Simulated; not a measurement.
**Lattice dynamics at Γ of TiO₂ (tetragonal HfO2 sites, P4_2/nmc)**

Perturbation theory with PBEsol in a plane-wave code on the PBEsol cell, ground state and force constants on a 6×6×4 mesh. The calculation is spin-unpolarised, and the structure need not be a phase that has been made.

The symmetry is P4_2/nmc (No. 137, tetragonal); a = 3.361 Å, c = 5.134 Å in the conventional setting, 9.67 Å³ an atom. Ti is surrounded by 8 O at 1.89–2.40 Å; O is surrounded by 4 Ti at 1.89–2.40 Å.

```
CELL_PARAMETERS angstrom
3.36124 0.00000 0.00000
0.00000 3.36124 0.00000
0.00000 0.00000 5.13379
ATOMIC_POSITIONS crystal
Ti 0.50000 0.50000 0.50000
Ti 0.00000 0.00000 0.00000
O 0.00000 0.50000 0.66671
O 0.50000 0.00000 0.83329
O 0.50000 0.00000 0.33329
O 0.00000 0.50000 0.16671
```

Optical modes without the longitudinal term (negative means imaginary):
```tsv
ω (cm⁻¹)	degeneracy	IR intensity, summed over the level ((D/Å)²/amu)
-99	2	53.99
104	2	0.00
272	1	0.00
391	1	0.00
392	1	43.73
401	2	0.00
444	2	200.08
600	1	0.00
642	1	0.00
667	2	0.00
```

One optical level at Γ is imaginary (99i cm⁻¹, printed negative). The program warns that the force constants, and all that is formed from them, aren't settled on this k mesh, so whether the cell is unstable needs a finer one. Of the real levels 2 are infrared active, the strongest at 444 cm⁻¹.

The electronic dielectric tensor ε∞ is 8.79 along x and y, 6.35 along z. Born charges, averaged over directions: Ti +5.96, O -2.98 e. The program notes that the ground state's band table doesn't vouch for all the bands that the response reads.

For comparison, on the r2SCAN cell the mean ε∞ is 7.09 with r2SCAN (ground state on 6×6×4; least gap 2.94 eV).

Timing: 7 timed runs behind this took 2.9 to 19 s of wall time each (median 16 s), on 2 threads of AMD EPYC 7R13 (Zen 3), plus one NVIDIA H100 GPU for 2 of the runs. Of these: PBE band structure (6 atoms), 2.9 s on 2 threads; PBE relaxation (6 atoms), 16 s on 2 threads; PBEsol relaxation (6 atoms), 16 s on 2 threads; PBEsol phonon run, 18 s on one NVIDIA H100 GPU, with 2 threads. The times give a sense of scale, and aren't a controlled comparison. The hosts were shared, so the times are rough. The program was a development build.
